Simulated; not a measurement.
Input

```yaml
crystal:
  lattice:
    - [2.7530411398, 0.0, 0.0]
    - [-1.3765205699, 2.3842035647, 0.0]
    - [0.0, 0.0, 9.1924325455]
  atoms:
    - { symbol: Pt, position: [0.0, 1.0, 1.0] }
    - { symbol: Pt, position: [0.0, 1.0, 0.5] }
    - { symbol: Pt, position: [0.3333333333, 0.6666666667, 0.25] }
    - { symbol: Pt, position: [0.6666666667, 0.3333333333, 0.75] }
hamiltonian:
  xc: pbe
  pseudopotentials:
    kind: paw
    paw:
      Pt: "pseudopotentials/Pt.paw"
basis:
  ecutwfc: 420
  fft_grid_basis: typed
kpoints:
  mp_grid: { grid: [15, 15, 4], shift: [0, 0, 0] }
magnetization:
  spin_polarized: false
scf:
  occupations: { method: fermi_dirac, width: 0.1 }
  lower_state_search: "off"
output:
  stress: true
```

Output

```
Engine: dft, x86_64-unknown-linux-gnu
Pseudopotentials: kind: paw
Pseudopotential: Pt, paw, valence charge 18, recommended cutoff 420 eV (normal) 
Functional definition: PBE
  parameter kappa = 0.804
  parameter beta = 0.06672455060314922
  exchange = pbe_x(kappa = kappa, mu = beta*pi^2/3)
  correlation = pbe_c(beta = beta)
Crystal: 4 atoms, lattice volume = 60.337 Å³
Basis set: ecut = 420 eV, 1177 PW (Γ)
Bands: 44, of which v1, the nominal top of the filled ones, is band 36 counted from 1 (35 counted from 0)
Symmetry: 24 space group operations
Space group: P63/mmc (ITA 194), of the structure as read, at distance tolerance 3.9e-5 Å
k-points: 81 of 900
Non-local potential: Pt, projectors of the file, l = 0: 3, l = 1: 2, l = 2: 2, l = 3: 1
PAW form: soft (Blöchl's): semilocal exchange-correlation on the pseudo side does not see the compensation charge
PAW one-centre angular grid: Pt, 590 points (default); XC on 64 Gauss nodes
Initial density: superposition of atomic densities (neutral atoms: chi_scale 0, normalization atom), corrected by the library's trained network
Initial wavefunctions: pseudopotential atomic-orbital guess
Functional: x = pbe(κ = 0.804, μ = 0.2195149727645171), c = pbe(β = 0.06672455060314922)
SCF iter   1: F=—  HF=-50091.972011 eV  |F-HF|=—  |Δ(HF+E_count)|=         —  Δρ=5.17e-3  dr2=7.42e-3  ethr=1.77e-3  ⟨swp⟩=6.0  Hψ=12515  notcnv=0  defer=26
SCF iter   2: F=—  HF=-50091.975670 eV  |F-HF|=—  |Δ(HF+E_count)|=   3.66e-3  Δρ=2.76e-3  dr2=2.17e-3  ethr=1.03e-5  ⟨swp⟩=1.9  Hψ=5068  notcnv=0  defer=24
SCF iter   3: F=—  HF=-50091.976543 eV  |F-HF|=—  |Δ(HF+E_count)|=   8.73e-4  Δρ=3.14e-4  dr2=4.94e-5  ethr=3.01e-6  ⟨swp⟩=2.3  Hψ=5080  notcnv=0  defer=24
SCF iter   4: F=—  HF=-50091.976553 eV  |F-HF|=—  |Δ(HF+E_count)|=   1.08e-5  Δρ=6.82e-5  dr2=4.77e-6  ethr=6.86e-8  ⟨swp⟩=2.1  Hψ=4612  notcnv=0  defer=24
SCF iter   5: F=—  HF=-50091.976553 eV  |F-HF|=—  |Δ(HF+E_count)|=   2.63e-7  Δρ=2.04e-5  dr2=3.33e-7  ethr=6.63e-9  ⟨swp⟩=1.0  Hψ=3467  notcnv=0  defer=24
SCF iter   6: F=-50091.976553 eV  HF=-50091.976553 eV  |F-HF|=1.46e-9  |Δ(HF+E_count)|=   8.35e-9  Δρ=3.60e-6  dr2=6.12e-9  ethr=1.39e-10  ⟨swp⟩=4.0  Hψ=11349  notcnv=0
SCF 1 converged in 6 iterations: F = -50091.976553 eV  dr2 = 6.12e-9
SCF converged after 6 iterations
Free energy (F): -50091.976553 eV
Harris-Foulkes:  -50091.976553 eV  (|F-HF|=1.46e-9)
Internal energy: -50091.757625 eV  (E = F + TS)
E sigma→0 (E₀):  -50091.867089 eV
Entropy (-TS):   -0.218928 eV (-54.732 meV/atom)
Fermi energy:    23.413760 eV
--- Per-component energies (eV) ---
  E_band       = -513.042970
  E_kinetic    = 2553.988263
  E_local      = -5848.654114  (includes V_loc(G=0)·N_el)
  E_nonlocal   = 799.441428
  E_hartree    = 2174.823571
  E_xc         = -1048.646276
  E_vxc        = -1213.458431  (∫ρ·V_xc dr)
  E_paw        = -37816.158382  (= ΣΔE_a)
  E_vpaw       = -1154.004081  (= ΣTr[D̂ρ^β])
  E_aug_tail   = 0.000766  (compensation charges beyond the density's cutoff)
  E_ewald      = -10906.552880
  E_smearing   = -0.218928  (= −TS)
  E_closure    = 0.000000  (closes the sum)
  Σ components = -50091.976553   (vs F -50091.976553, Δ=0.00e0)
--- Stress (GPa, compression-positive) ---
       11.123356       0.000000       0.000000
        0.000000      11.123356       0.000000
        0.000000       0.000000      11.047103
  P = ⅓ Tr σ = 11.0979 GPa (110.979 kbar)
```

Command:

```sh
dft run input.yaml --threads 1 --pin off --max-ram 3584MiB --backend cpu --events-out ev --progress --plain --runs-dir out
```

On 1 thread of Intel(R) Xeon(R) Platinum 8259CL CPU @ 2.50GHz (Skylake/Cascade Lake) (shared host) this took about 10 s of wall time and 10 s of CPU time.
